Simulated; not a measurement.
# Li2CaGeO4: the cost of one run

Method: DFT PBEsol, scalar-relativistic, plane waves, PAW.

### Step 1. The starting structure

The structure is tetragonal, space group I-42m (No. 121). The conventional cell has a = 5.141 Å, b = 5.141 Å, c = 6.595 Å, α = 90.00°, β = 90.00°, γ = 90.00°. Li (site symmetry -4) has 4 O at 1.97 Å as nearest neighbours. Ca (site symmetry -42m) is surrounded by 8 O at 2.40 to 2.73 Å. Around Ge (site symmetry -42m) lie 4 O at 1.75 Å. Around O (site symmetry m) lie 1 Ge at 1.75 Å and 2 Li at 1.97 Å and 1 Ca at 2.40 Å.

As a file:

```cif
data_structure
_symmetry_space_group_name_H-M 'P 1'
_symmetry_Int_Tables_number 1
_cell_length_a 4.9080
_cell_length_b 4.9080
_cell_length_c 4.9080
_cell_angle_alpha 116.833
_cell_angle_beta 116.833
_cell_angle_gamma 95.578
_cell_volume 87.15
loop_
_atom_site_label
_atom_site_type_symbol
_atom_site_fract_x
_atom_site_fract_y
_atom_site_fract_z
_atom_site_occupancy
Li1 Li 0.75000 0.25000 0.50000 1
Li2 Li 0.25000 0.75000 0.50000 1
Ca1 Ca 0.50000 0.50000 0.00000 1
Ge1 Ge 0.00000 0.00000 0.00000 1
O1 O 0.34800 0.34800 0.39800 1
O2 O 0.65200 0.05000 0.00000 1
O3 O 0.95000 0.95000 0.60200 1
O4 O 0.05000 0.65200 0.00000 1
```

The structure comes from the Crystallography Open Database.

(A quick probe on a coarse mesh, which set the mesh and smearing, is not shown.)

### Step 3. Full relaxation

Contents of input.yaml:

```yaml
crystal:
  lattice:
    - [-2.5705, 2.5705, 3.2975]
    - [2.5705, -2.5705, 3.2975]
    - [2.5705, 2.5705, -3.2975]
  atoms:
    - { symbol: Li, position: [0.75, 0.25, 0.5] }
    - { symbol: Li, position: [0.25, 0.75, 0.5] }
    - { symbol: Ca, position: [0.5, 0.5, 0.0] }
    - { symbol: Ge, position: [0.0, 0.0, 0.0] }
    - { symbol: O, position: [0.348, 0.348, 0.398] }
    - { symbol: O, position: [0.652, 0.05, 0.0] }
    - { symbol: O, position: [0.95, 0.95, 0.602] }
    - { symbol: O, position: [0.05, 0.652, 0.0] }
basis:
  ecutwfc: 420
kpoints:
  mp_grid: { grid: [6, 6, 6] }
hamiltonian:
  xc: pbesol
scf:
  occupations: { method: gaussian, width: 0.02 }
output:
  forces: true
  stress: true
  eigenvalues: true
relax:
  adjacent_minimum: "off"
  f_tol: 0.005
  max_steps: 80
  cell: { stress_tol: 0.05 }
```

Started as:

```bash
> dft run input.yaml --threads 2 --pin off --max-ram 5120MiB --backend cpu --events-out ev --progress --plain --runs-dir out
```

Q: Estimate wall time and peak memory on 2 threads of Arm Neoverse V2, shared host.

About 39 s, with a peak of 0.39 GiB.
